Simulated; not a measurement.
**Gaps and volumes of ordered (Hf,Si)O2 (anatase)**

Small ordered supercells, each relaxed with r2SCAN in a PAW code; x is the share of Si. They stand for particular orderings, not for the random alloy. All cells are spin-unpolarised, without nuclear motion, and some may be hypothetical.

- Hf₃SiO₈ (Cm, 12 atoms): space group Cm (No. 8), monoclinic; a = 10.837 Å, b = 3.919 Å, c = 7.636 Å, β = 110.7° in the conventional setting, 12.64 Å³ an atom. Around Hf lie 6 O at 2.01–2.46 Å; around Hf lie 6 O at 2.01–2.17 Å; around O lie 3 Hf at 2.02–2.10 Å; around O lie 1 Si at 1.75 Å and 2 Hf at 2.01–2.46 Å; around O lie 3 Hf at 2.01–2.08 Å; around O lie 3 Hf at 2.02–2.11 Å; around Hf lie 6 O at 2.02–2.11 Å; around Si lie 6 O at 1.75–1.99 Å (further sites aren't listed).
- HfSiO₄ (C2/m, 12 atoms): space group C2/m (No. 12), monoclinic; a = 10.376 Å, b = 3.745 Å, c = 7.371 Å, β = 111.0° in the conventional setting, 11.14 Å³ an atom. Around Hf lie 6 O at 1.99–2.17 Å; around O lie 2 Si at 1.90 Å and 1 Hf at 2.12 Å; around O lie 1 Si at 1.74 Å and 2 Hf at 2.03–2.17 Å; around O lie 1 Si at 1.75 Å and 2 Hf at 1.99 Å; around Si lie 6 O at 1.74–1.90 Å; around O lie 2 Si at 1.77 Å and 1 Hf at 2.07 Å.
- HfSiO₄ (I-4m2, 6 atoms): it is tetragonal, I-4m2 (No. 119); conventional cell a = 3.718 Å, c = 9.761 Å, 11.24 Å³ an atom. Si has 6 O at 1.73–1.88 Å; Hf has 6 O at 1.99–2.16 Å; O has 2 Si at 1.88 Å and 1 Hf at 2.16 Å; O has 1 Si at 1.73 Å and 2 Hf at 1.99 Å.
- HfSi₃O₈ (Cm, 12 atoms): it is monoclinic, Cm (No. 8); conventional cell a = 9.672 Å, b = 3.625 Å, c = 7.235 Å, β = 110.8°, 9.88 Å³ an atom. Around Hf lie 6 O at 1.93–2.13 Å; around Si lie 6 O at 1.78–1.86 Å; around O lie 3 Si at 1.78–1.86 Å; around O lie 2 Si at 1.84–1.88 Å and 1 Hf at 2.08 Å; around O lie 2 Si at 1.73–1.83 Å and 1 Hf at 1.99 Å; around O lie 3 Si at 1.81–1.86 Å; around Si lie 6 O at 1.73–1.86 Å; around Si lie 6 O at 1.69–1.88 Å (further sites aren't listed).

d is direct, i indirect.

| cell | x | volume (Å³/atom) | gap, PBE (eV) | gap, r2SCAN (eV) | gap, HSE06 (eV) |
| --- | --- | --- | --- | --- | --- |
| HfO₂ (anatase sites, I4_1/amd) | 0 | 14.01 | 4.46 i (M → Γ) | 5.02 i (M → Γ) | 6.13 i (M → Γ) |
| Hf₃SiO₈ (Cm, 12 atoms) | 0.250 | 12.64 | 4.01 i (D₂–A (0.10) → Γ) | 4.54 i ((0.240, -1/4, -1/2) → Γ) | 5.68 i ((0.240, -1/4, -1/2) → Γ) |
| HfSiO₄ (C2/m, 12 atoms) | 0.500 | 11.14 | – | 4.81 i ((0.260, -0.271, -1/2) → (0.234, -0.281, -0.130)) | 5.98 d ((0.260, -0.271, -1/2)) |
| HfSiO₄ (I-4m2, 6 atoms) | 0.500 | 11.24 | 3.99 i (X → P) | 4.42 i (X → P) | 5.56 i (X → P) |
| HfSi₃O₈ (Cm, 12 atoms) | 0.750 | 9.88 | 4.66 i (Γ–C (0.86) → M₂–D (0.30)) | 5.18 i ((0.245, -1/4, 0) → D) | 6.40 i ((0.245, -1/4, 0) → D) |
| SiO₂ (anatase sites, I4_1/amd) | 1 | 8.53 | 6.31 i (Γ–X (0.90) → Γ) | 7.21 i ((-0.005, -0.005, 0.432) → Γ) | 8.38 i ((-0.005, -0.005, 0.432) → Γ) |

Against the straight line between the end members the volume departs by 0.0 % (Hf₃SiO₈ (Cm, 12 atoms)), -1.2 % (HfSiO₄ (C2/m, 12 atoms)), -0.3 % (HfSiO₄ (I-4m2, 6 atoms)), -0.2 % (HfSi₃O₈ (Cm, 12 atoms)).

Problem. Which of the orderings at x = 0.500 has the lowest r2SCAN energy?

Solution. HfSiO₄ (C2/m, 12 atoms); above it HfSiO₄ (I-4m2, 6 atoms) by 91 meV an atom.

The runs are scalar-relativistic, without spin-orbit coupling.

Where an edge lies off the special points, it is a point of the mesh or the k point where a search put PBE's edge or least direct gap, reused for the other functionals, whose own edges may lie a little apart.

Coordinates of k points refer to the reciprocal vectors of the primitive cell of the runs.

The meshes of the hybrids are coarse, so their gaps aren't converged to the digits shown.

Wall time of the runs with 6 to 12 atoms in the input: PBE band structure (6 runs), 4 to 13 s each on 2 to 4 threads, plus one NVIDIA H100 GPU for 3 of the runs; r2SCAN single point (6 runs), 4 to 24 s each on 2 to 4 threads, plus one NVIDIA H100 GPU for 3 of the runs; r2SCAN relaxation (6 runs), 16 to 55 s each on 2 to 4 threads, plus one NVIDIA H100 GPU for 3 of the runs; PBE relaxation (6 runs), 21 s to 1.9 min each on 2 to 4 threads, plus one NVIDIA H100 GPU for 3 of the runs; HSE06 single point (6 runs), 39 s to 2.6 min each on 2 to 4 threads, plus one NVIDIA H100 GPU for 5 of the runs. They ran on 2 to 4 threads of AMD EPYC 7R13 (Zen 3) or Arm Neoverse V1, plus one NVIDIA H100 GPU for 17 of the runs. Launch command of the longest: `dft run input.yaml --threads 4 --pin off --max-ram 6451MiB --backend cpu --events-out ev --progress --plain --runs-dir out`. Each time covers all that its run computed. The hosts were shared, so the times are rough. The program was a development build.
